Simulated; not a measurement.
**Si2Ge2P: competing structures**

All numbers below come from DFT PBE, scalar-relativistic, plane waves, PAW. All cells share a 420 eV cutoff and Γ-centred k meshes spaced at most about 0.3 Å⁻¹ (about 0.25 or finer for metals, 2π included). No spin polarisation.

Formation energies are uncorrected and refer to the elements' standard structures at the same level. The references include black phosphorus.

All energies are static (0 K, no zero-point motion). The comparison covers the computed candidates alone. Weakly bound directions are ill-defined at this level, which has no dispersion term (P6/mmm), and this can change margins and order among such cells. The reference form of P is held partly by dispersion forces, which this level lacks.

Invented guesses were relaxed alike, and ends that match in structure were merged. ΔE counts from the first row. Coordination counts Ge or Si atoms around P (for each partner element, those within 1.25 times its shortest distance or 1.15 times the sum of covalent radii, where it is the nearest in units of that sum or under 1.3; the shortest distance is added where it exceeds 1.18 times the sum of covalent radii). The ends were matched against large subsets of the Crystallography Open Database and the Materials Project, so a missing match doesn't prove that a structure is unreported.

```
#                                        reached from  type and space group  atoms  Å³/atom    coordination  ΔE (meV/atom)  gap on mesh (eV)  in databases
1                                  Nb2CS2 type (R-3m)        R-3m (No. 166)      5     17.3             P 6              0              0.00      no match
2                               EuZn2As2 type (P-3m1)       P-3m1 (No. 164)      5     17.4             P 6             22              0.00      no match
3  a relaxed cell, shaken at random and relaxed again         C2/m (No. 12)      5     19.8             P 6             45              0.00      no match
4                                EuAs2Pd2 type (C2/m)         C2/m (No. 12)      5     19.1             P 6            149              0.00      no match
5                              BaAs2Pd2 type (P4/mmm)      P4/mmm (No. 123)      5     17.8  P 8 from 2.8 Å            342              0.00      no match
6                                         random cell      P6/mmm (No. 191)      5     25.1             P 2            509              0.00      no match
7                                         random cell        P6mm (No. 183)      5     25.8             P 1            583              0.00      no match
8                                         random cell      P4/mmm (No. 123)      5     30.1             P 6            943              0.00      no match
```

The lowest: Space group R-3m (No. 166), trigonal, a = 3.579 Å, c = 23.371 Å. Around Si lie 3 P at 2.50 Å and 3 Ge at 2.63 Å; Ge is surrounded by 3 Si at 2.63 Å and 3 Ge at 2.68 Å; P is surrounded by 6 Si at 2.50 Å. Its energy over the elements is +0.23 eV/atom. The separate elements lie lower, so it is unstable against them. An observed structure of this formula, if there is one, may be missing.

```
CELL_PARAMETERS angstrom
1.78946 1.03314 7.79040
-1.78946 1.03314 7.79040
0.00000 -2.06629 7.79040
ATOMIC_POSITIONS crystal
Si 0.39355 0.39355 0.39355
Si 0.60645 0.60645 0.60645
Ge 0.20334 0.20334 0.20334
Ge 0.79666 0.79666 0.79666
P 0.00000 0.00000 0.00000
```

The second: Space group P-3m1 (No. 164), trigonal, a = 3.524 Å, c = 8.071 Å. Si is surrounded by 3 P at 2.48 Å and 3 Ge at 2.66 Å; Ge is surrounded by 3 Si at 2.66 Å and 3 Ge at 2.71 Å; P has 6 Si at 2.48 Å. Counting Ge or Si atoms around P, the first and the second both have P 6. Shaken at random and relaxed again, row 2 came back. Shaken at random and relaxed again, row 4 falls into row 3, 104 meV/atom lower, so it is a saddle point or a shallow minimum. Cells without such a test can be saddle points.

```cif
data_structure
_symmetry_space_group_name_H-M 'P-3m1'
_symmetry_Int_Tables_number 164
_cell_length_a 3.5236
_cell_length_b 3.5236
_cell_length_c 8.0709
_cell_angle_alpha 90.000
_cell_angle_beta 90.000
_cell_angle_gamma 120.000
_cell_volume 86.78
loop_
_atom_site_label
_atom_site_type_symbol
_atom_site_symmetry_multiplicity
_atom_site_Wyckoff_symbol
_atom_site_fract_x
_atom_site_fract_y
_atom_site_fract_z
_atom_site_occupancy
Si1 Si 2 d 0.66667 0.33333 0.82319 1
Ge1 Ge 2 d 0.66667 0.33333 0.38878 1
P1 P 1 a 0.00000 0.00000 0.00000 1
```

Some types were kept out of the candidates beforehand, so the set may lack a known form.
